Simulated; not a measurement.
**One input, then a changed one: LuHg**

First run: DFT, PBE, PAW with the program's default frozen-core files, scalar-relativistic.

Command: `dft run input.yaml --threads 1 --pin off --max-ram 2048MiB --backend cpu --events-out ev --progress --plain --runs-dir out` It took 9.3 s on 1 thread of Intel(R) Xeon(R) Platinum 8259CL CPU @ 2.50GHz (Skylake/Cascade Lake) (shared host), peak memory 0.5 GiB.

```yaml
crystal:
  lattice:
    - [3.6531332628, 0.0, 0.0]
    - [0.0, 3.6531332628, 0.0]
    - [0.0, 0.0, 3.6531332628]
  atoms:
    - { symbol: Lu, position: [0.5, 0.5, 0.5] }
    - { symbol: Hg, position: [0.0, 0.0, 0.0] }
kpoints:
  mp_grid: { grid: [11, 11, 11] }
scf:
  occupations: { method: fermi_dirac, width: 0.05 }
hamiltonian:
  xc: pbe
  pseudopotentials: { kind: paw }
output:
  forces: true
  stress: true
  eigenvalues: true
  efg: { contact_densities: true }
  populations: true
  write_density: true
  write_potential: true
  elf: true
  volumetric_format: npy
```

The cell comes from a relaxation on PAW files under the same functional, begun from a database entry that needn't be the ground state.

It converges in 6 SCF iterations at a pressure of 0.00 GPa, cutoff 420 eV.

The input is then changed:

```diff
 kpoints:
-  mp_grid: { grid: [11, 11, 11] }
+  mp_grid: { grid: [14, 14, 14] }
 scf:
```

Q: Predict the outcome of the changed run.

A: It converges in 7 SCF iterations at a pressure of 0.04 GPa, cutoff 420 eV, free energy -0.7 meV/atom against the first run's. Results part of its log:
```
SCF 1 converged in 7 iterations: F = -28546.773515 eV  dr2 = 6.45e-9
  greatest PAW one-centre occupation: 1.000 electrons in one spin orbital (limit 2), on the Hg atom at site 1 (counted from 0), in its partial waves of l = 0
SCF converged after 7 iterations
Free energy (F): -28546.773515 eV
Harris-Foulkes:  -28546.773515 eV  (|F-HF|=1.31e-10)
Internal energy: -28546.762132 eV  (E = F + TS)
E sigma→0 (E₀):  -28546.767824 eV
Entropy (-TS):   -0.011383 eV (-5.692 meV/atom)
Fermi energy:    16.152086 eV
--- Per-component energies (eV) ---
  E_band       = -338.424691
  E_kinetic    = 1020.718966
  E_local      = -8891.948841  (includes V_loc(G=0)·N_el)
  E_nonlocal   = 645.391985
  E_hartree    = 3747.339502
  E_xc         = -439.767993
  E_vxc        = -522.195996  (∫ρ·V_xc dr)
  E_paw        = -17316.270512  (= ΣΔE_a)
  E_vpaw       = -85.067599  (= ΣTr[D̂ρ^β])
  E_aug_tail   = 0.000950  (compensation charges beyond the density's cutoff)
  E_ewald      = -7312.226189
  E_smearing   = -0.011383  (= −TS)
  E_closure    = 0.000000  (closes the sum)
[... lines left out ...]
  atom   1  Lu     0.00000000     0.00000000    -0.00000000
  atom   2  Hg    -0.00000000     0.00000000     0.00000000
  max |Σ_I F_I| component: 3.79e-29 eV/Å
--- Stress (GPa, compression-positive) ---
        0.044142       0.000000       0.000000
        0.000000       0.044142       0.000000
        0.000000       0.000000       0.044142
  P = ⅓ Tr σ = 0.0441 GPa (0.441 kbar)
--- PAW observables at the nuclei: V_zz in 10²¹ V/m², potentials from the cell's mean, atoms counted from 1 ---
  atom   1  Lu V_zz =    -0.000000   η = 0.0000   by run symmetry: forbidden
            electrostatic potential = -13871.831635 V   contact ρ = 6964895.963090 e/Å³
  atom   2  Hg V_zz =    -0.000000   η = 0.0000   by run symmetry: forbidden
            electrostatic potential = -16795.515949 V   contact ρ = 14129554.188138 e/Å³
--- Band table (eV; the first three rows and the last of 120) ---
  k-point 0: bands = ["-99.4110", "-47.8152", "-47.8152", "-47.8152", "-40.8381", "-11.4367", "-11.4367", "-11.4367", "7.5413", "8.2593", "8.2593", "8.8735", "8.8735", "8.8735", "10.4314", "10.4314", "10.4314", "10.4360", "10.4360", "10.4360", "10.4532", "16.5912", "16.5912", "20.4056", "20.4056", "20.4056", "20.4970"]
  k-point 1: bands = ["-99.4110", "-47.8154", "-47.8152", "-47.8152", "-40.8379", "-11.4447", "-11.4361", "-11.4361", "7.6166", "8.2660", "8.2859", "8.8651", "8.8651", "8.8749", "10.4326", "10.4326", "10.4327", "10.4342", "10.4381", "10.4381", "10.4555", "16.5411", "16.5782", "19.6973", "19.6973", "20.0223", "20.3910"]
  k-point 2: bands = ["-99.4110", "-47.8158", "-47.8152", "-47.8152", "-40.8372", "-11.4671", "-11.4346", "-11.4346", "7.8329", "8.2848", "8.3688", "8.8416", "8.8416", "8.8786", "10.4295", "10.4358", "10.4358", "10.4365", "10.4439", "10.4439", "10.4619", "16.2722", "16.5414", "19.0278", "19.0278", "19.3823", "20.3501"]
  k-point 119: bands = ["-99.4109", "-47.8177", "-47.8177", "-47.8177", "-40.8249", "-11.5583", "-11.5583", "-11.5583", "8.4704", "8.4704", "8.4704", "9.3025", "9.3025", "10.3751", "10.4282", "10.4282", "10.4282", "10.4561", "10.4561", "10.4561", "14.1905", "14.1905", "14.1905", "14.4634", "21.1393", "21.1393", "21.1393"]
--- Löwdin populations: 2 sites ---
  site symbol       q [e]
     0     Lu     25.4249
     1     Hg     19.0286
  spilling = 0.012142 (of n_electrons = 45.000000)
```
